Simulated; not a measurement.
Ca2H3: competing structures

These are results of an electronic-structure code, DFT PBE, scalar-relativistic, plane waves, PAW, not measurements. All cells share a 420 eV cutoff and Γ-centred k meshes spaced at most about 0.3 Å⁻¹ (about 0.25 or finer for metals, 2π included). No spin polarisation.

The zero of energy is the elements' standard structures at the same level (H₂ as a molecule); no fitted shifts are applied.

All energies are static (0 K, no zero-point motion). Only the structures computed here compete, so a lower one can exist. With hydrogen, zero-point motion can shift formation energies by some tens of meV/atom.

Invented guesses were relaxed alike, and ends that match in structure were merged. ΔE counts from the first row. Coordination counts H atoms around Ca (those within 1.25 times the shortest such distance or 1.15 times the sum of covalent radii; a plus sign parts nearer from farther groups). The ends were matched against large subsets of the Crystallography Open Database and the Materials Project, so a missing match doesn't prove that a structure is unreported.

```tsv
#	reached from	type and space group	atoms	Å³/atom	coordination	ΔE (meV/atom)	gap on mesh (eV)	in databases
1	A-type sesquioxide type (P-3m1)	La2O3 (A sesquioxide), P-3m1 (No. 164)	5	14.5	Ca 4+3	0	0.00	no match
2	Mg3P2 type (Pn-3m)	Pn-3m (No. 224)	10	16.1	Ca 6	68	0.00	no match
3	random cell	P6/mmm (No. 191)	5	17.9	Ca 6	728	0.00	no match
```

The lowest: Space group P-3m1 (No. 164), trigonal, a = 3.778 Å, c = 5.864 Å. Around Ca lie 4 H at 2.24–2.32 Å and 3 H at 2.66 Å; H on a site of symmetry -3m has 6 Ca at 2.66 Å and 6 H at 2.98 Å; around H on a site of symmetry 3m lie 4 Ca at 2.24–2.32 Å and 6 H at 2.83–2.98 Å. Its energy over the elements is −0.45 eV/atom. Whether it is stable depends on the other phases of the system, which aren't compared here. An observed structure of this formula, if there is one, may be missing.

```
Ca H
1.0
     3.77808    0.00000    0.00000
    -1.88904    3.27192    0.00000
     0.00000    0.00000    5.86409
Ca H
2 3
Direct
  0.33333 0.66667 0.25866
  0.66667 0.33333 0.74134
  0.00000 0.00000 0.00000
  0.33333 0.66667 0.65412
  0.66667 0.33333 0.34588
```

The second: Space group Pn-3m (No. 224), cubic, a = 5.437 Å. Ca is surrounded by 6 H at 2.35 Å; around H lie 4 Ca at 2.35 Å and 4 H at 2.72 Å. Counting H atoms around Ca, the first has Ca 4+3 and the second has Ca 6. Cells relaxed within their symmetry can be saddle points.

```cif
data_structure
_symmetry_space_group_name_H-M 'P 1'
_symmetry_Int_Tables_number 1
_cell_length_a 5.4371
_cell_length_b 5.4371
_cell_length_c 5.4371
_cell_angle_alpha 90.000
_cell_angle_beta 90.000
_cell_angle_gamma 90.000
_cell_volume 160.73
loop_
_atom_site_label
_atom_site_type_symbol
_atom_site_fract_x
_atom_site_fract_y
_atom_site_fract_z
_atom_site_occupancy
Ca1 Ca 0.25000 0.25000 0.25000 1
Ca2 Ca 0.25000 0.75000 0.75000 1
Ca3 Ca 0.75000 0.75000 0.25000 1
Ca4 Ca 0.75000 0.25000 0.75000 1
H1 H 0.00000 0.50000 0.50000 1
H2 H 0.00000 0.50000 0.00000 1
H3 H 0.50000 0.00000 0.50000 1
H4 H 0.00000 0.00000 0.50000 1
H5 H 0.50000 0.00000 0.00000 1
H6 H 0.50000 0.50000 0.00000 1
```

Some structure types and database cells were kept out of the candidates from the start, so a known form may be missing.
